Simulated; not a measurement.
The calculation used DFT PBE, scalar-relativistic, plane waves, PAW. Cutoff 420 eV, Γ-centred meshes of about 0.25 Å⁻¹ or finer for metals and 0.3 Å⁻¹ for insulators (2π included), Gaussian smearing. No spin polarisation.

This relaxed Na3LaO3 cell comes from a structure search over trial cells.

```cif
data_structure
_symmetry_space_group_name_H-M 'Pm-3m'
_symmetry_Int_Tables_number 221
_cell_length_a 4.8972
_cell_length_b 4.8972
_cell_length_c 4.8972
_cell_angle_alpha 90.000
_cell_angle_beta 90.000
_cell_angle_gamma 90.000
_cell_volume 117.45
loop_
_atom_site_label
_atom_site_type_symbol
_atom_site_symmetry_multiplicity
_atom_site_Wyckoff_symbol
_atom_site_fract_x
_atom_site_fract_y
_atom_site_fract_z
_atom_site_occupancy
Na1 Na 3 d 0.00000 0.50000 0.00000 1
La1 La 1 b 0.50000 0.50000 0.50000 1
O1 O 3 c 0.50000 0.00000 0.50000 1
```

**Question.** Does it survive phonon and random-displacement tests?

**Answer.** As far as tested, yes. The phonons on a 2×2×2 q mesh of the computed 7-atom cell show no imaginary mode. After random moves of the atoms it relaxes back. The optical modes at Γ run from 126 to 336 cm⁻¹ without the long-range field that lifts LO modes in polar insulators, and the highest mode on the mesh lies at 566 cm⁻¹. Around Na lie 4 O at 2.45 Å, 4 La at 3.46 Å and 8 Na at 3.46 Å; around La lie 6 O at 2.45 Å and 12 Na at 3.46 Å; O has 2 La at 2.45 Å and 4 Na at 2.45 Å.

Wall times, where recorded: PBE cell relaxation (7 atoms), 34 s on one thread; PBE phonon run, 5.8 min on 3 threads. They ran on Intel Xeon at 2.7 GHz. Launch command of the longer: `dft run input.yaml --threads 3 --pin off --max-ram 7680MiB --backend cpu --events-out ev --progress --plain --runs-dir out`. The times give a sense of scale, and aren't a controlled comparison. The hosts were shared, so the times are rough. The program was a development build.
